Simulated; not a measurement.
Method: PBE+U (U_eff = 6 eV on X's open shell), scalar-relativistic; collinear spin; PAW, 420 eV, 8×8×8 k-mesh, Gaussian smearing of 0.05 eV. The datasets are the program's generated set soft_2.

A crystal of composition NaXTe2, relaxed at this level of theory, gives this pattern between 10° and 80°.

Cu Kα1 powder pattern (kinematic, no thermal factors).
| 2θ (°) | relative intensity |
| --- | --- |
| 11.66 | 35 |
| 23.37 | 15 |
| 24.34 | 2 |
| 27.92 | 100 |
| 30.35 | 5 |
| 36.11 | 10 |
| 39.33 | 39 |
| 40.47 | 37 |
| 42.26 | 10 |
| 47.25 | 3 |
| 47.95 | 7 |
| 49.88 | 20 |
| 50.00 | 5 |
| 51.41 | 1 |
| 54.90 | 1 |
| 55.34 | 3 |
| 57.70 | 13 |
| 61.05 | 1 |
| 63.93 | 2 |
| 64.50 | 18 |
| 66.10 | 17 |
| 66.20 | 2 |
| 67.39 | 1 |
| 70.53 | 6 |
| 70.76 | 3 |
| 72.84 | 13 |
| 73.60 | 6 |
| 74.83 | 2 |
| 75.83 | 4 |

Which lattice and cell does the pattern come from?

Trigonal, space group R-3m (No. 166), a = 4.455 Å, b = 4.455 Å, c = 22.750 Å, α = 90.00°, β = 90.00°, γ = 120.00°. The line positions fix the lattice at most, not the space group, and lines under 1 % of the strongest aren't listed; this is the group of the computed cell.

The calculation on NaXTe2, where X is one element, gave:

| Property | Result |
| --- | --- |
| Band gap | zero (metallic) |
| Density of states at the Fermi level | about 0.7 states/(eV·atom) |
| Magnetic state | non-magnetic (the starting moments died out) |
| Site spin moments | none |
| Bader charges | Na 0.83; X 1.36; Te -1.10 e |
| f electrons (orthogonalised atomic orbitals) | X 13.89 |

Sites: Na on 3b, X on 3a, Te on 6c.

Which element is X?
A. Hf
B. Lu
C. Yb
D. Tm

C. X is Yb, so the compound is NaYbTe2.

This is a trial structure made by placing the elements on a prototype's sites, so it needn't be the stable form.

These numbers lack spin–orbit coupling. The starting moments died out; a magnetic state reached from other starts isn't excluded.

The run behind this (4 atoms in its input, 2 SCF iterations) took 2 min on 2 threads of Arm Neoverse V1, with a peak memory of 1.9 GiB. Launch command: `dft run input.yaml --threads 2 --pin off --max-ram 2662MiB --backend cpu --events-out ev --progress --plain --runs-dir out`. The host was shared, and the program was a development build.
